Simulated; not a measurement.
# SiO2: the cost of one run

Computed with an electronic-structure code (DFT LDA+D3(BJ), scalar-relativistic, plane waves, PAW, unless a step's input says otherwise).

2 further runs of the same task are left out: 2 set aside as unsound or not needed. Runs told in other sessions of the task aren't counted.

## 1. The starting structure

It takes space group P3_221 (No. 154, trigonal). The conventional cell has a = 4.758 Å, b = 4.758 Å, c = 5.287 Å, α = 90.00°, β = 90.00°, γ = 120.00°. Si (site symmetry 2) is surrounded by 4 O at 1.61 Å. Around O (site symmetry 1) lie 2 Si at 1.61 Å.

Structure file:

```cif
data_structure
_symmetry_space_group_name_H-M 'P3_221'
_symmetry_Int_Tables_number 154
_cell_length_a 4.7582
_cell_length_b 4.7582
_cell_length_c 5.2868
_cell_angle_alpha 90.000
_cell_angle_beta 90.000
_cell_angle_gamma 120.000
_cell_volume 103.66
loop_
_atom_site_label
_atom_site_type_symbol
_atom_site_symmetry_multiplicity
_atom_site_Wyckoff_symbol
_atom_site_fract_x
_atom_site_fract_y
_atom_site_fract_z
_atom_site_occupancy
Si1 Si 3 a 0.45587 0.00000 0.66667 1
O1 O 6 c 0.28999 0.40561 0.23179 1
```

It is the result of an earlier relaxation at this level (volume 11.52 Å³/atom; gap on the mesh: 6.03 eV).

## 2. Plan of the line

The energy is mapped over two homogeneous strains (x along [1 0 0], y along [1 2 0], z along [0 0 1] of the conventional cell).

The axes are (1) engineering shear strain xy: 7 values from −30 to 30 %; (2) equal normal strain along x and y: 7 values from −15 to 15 %.

Nothing else is relaxed (fractional coordinates fixed). Energies count from the relaxed crystal. Points are written as (first, second).

## 3. Point (−10 %, −15 %)

File input.yaml:

```yaml
crystal:
  lattice:
    - [4.0444771775, -0.2379104222, 0.0]
    - [-2.2282750582, 3.6215751918, 0.0]
    - [0.0, 0.0, 5.2868446227]
  atoms:
    - { symbol: Si, position: [0.4558721286, 0.0, 0.6666666667] }
    - { symbol: Si, position: [0.0, 0.4558721286, 0.3333333333] }
    - { symbol: Si, position: [0.5441278714, 0.5441278714, 0.0] }
    - { symbol: O, position: [0.2899859244, 0.4056139689, 0.2317931497] }
    - { symbol: O, position: [0.5943860311, 0.8843719556, 0.8984598164] }
    - { symbol: O, position: [0.1156280444, 0.7100140756, 0.565126483] }
    - { symbol: O, position: [0.4056139689, 0.2899859244, 0.7682068503] }
    - { symbol: O, position: [0.8843719556, 0.5943860311, 0.1015401836] }
    - { symbol: O, position: [0.7100140756, 0.1156280444, 0.434873517] }
basis:
  ecutwfc: 520.0
kpoints:
  mp_grid: { grid: [6, 6, 4] }
hamiltonian:
  xc: lda
  pseudopotentials: { kind: paw, paw: { folder: soft_1 } }
  dispersion: d3bj
scf:
  occupations: { method: gaussian, width: 0.05 }
output:
  forces: true
  stress: true
  eigenvalues: true
```

Started as:

```console
dft run input.yaml --threads 2 --pin off --max-ram 4096MiB --backend cpu --events-out ev --progress --plain --runs-dir out
```

**Question.** How long does this run take on 2 threads of Arm Neoverse N1, shared host, and how much memory does it need?

About 30 s, with a peak of 0.42 GiB.
